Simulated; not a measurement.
LaAs (zincblende), relaxed with r2SCAN. It is cubic, F-43m (No. 216); a = 6.800 Å in the conventional setting, 39.31 Å³ an atom. La has 4 As at 2.94 Å; As has 4 La at 2.94 Å.

The axes x, y and z are those of this cell:
```
CELL_PARAMETERS angstrom
0.00000 3.40013 3.40013
3.40013 0.00000 3.40013
3.40013 3.40013 0.00000
ATOMIC_POSITIONS crystal
La 0.00000 0.00000 0.00000
As 0.25000 0.25000 0.25000
```

Unstrained: The PBE gap is direct at W: 1.444 eV. The r2SCAN gap is direct at W: 1.684 eV. With HSE06 the gap is 2.006 eV and direct, at W. Meshes: PBE 6×6×6, r2SCAN 6×6×6, HSE06 4×4×4. Strains are changes of length per length. After each strain the atoms were relaxed again with r2SCAN within the symmetry that the strain leaves, so tilts or polar shifts that break it weren't tested; points keep the names that they have in the unstrained zone. The cell comes from a prototype generator: it can be a known phase or a hypothetical one. Spin polarisation is off.

(1) Estimate what epitaxial -1.56 % in the xy plane, free normal strain +2.70 % does to the gap.

(2) Estimate what epitaxial -4.77 % in the plane normal to [111], free normal strain +5.69 % does to the gap.

## Answers

(1) HSE06: the gap goes from 2.006 to 1.947 eV (-0.059 eV).

(2) PBE: the gap goes from 1.444 to 1.352 eV (-0.092 eV); it turns from direct (W) to indirect (X → W [(-1/2, -1/4, 1/4)]); least and direct gap lie within 0.04 eV, so its kind isn't settled. r2SCAN: the gap goes from 1.684 to 1.594 eV (-0.090 eV); it turns from direct (W) to indirect (X → W [(-1/2, -1/4, 1/4)]); least and direct gap lie within 0.04 eV, so its kind isn't settled. HSE06: the gap goes from 2.006 to 1.894 eV (-0.112 eV); it turns from direct (W) to indirect (X → W [(-1/2, -1/4, 1/4)]); least and direct gap lie within 0.04 eV, so its kind isn't settled. The r2SCAN energy rises by 25.6 meV an atom.

Spin-orbit coupling is left out.

The meshes of the hybrids are coarse, so their gaps aren't converged to the digits shown.

Run times: 10 timed runs behind this (inputs of 2 atoms) took 3.4 to 81 s of wall time each (median 11 s), on 2 to 4 threads of Arm Neoverse V1 (where recorded). For example: PBE band structure, 3.4 s on 2 threads; PBE single point, 4.3 s on 4 threads; r2SCAN single point (2 runs), 4.3 to 8.2 s each on 2 to 4 threads; PBE relaxation, 11 s on 2 threads; r2SCAN relaxation, 11 s on 2 threads; HSE06 single point (3 runs), 49 to 81 s each on 2 to 4 threads. Each time covers all that its run computed. Some hosts were shared, so the times are rough. The program was a development build.
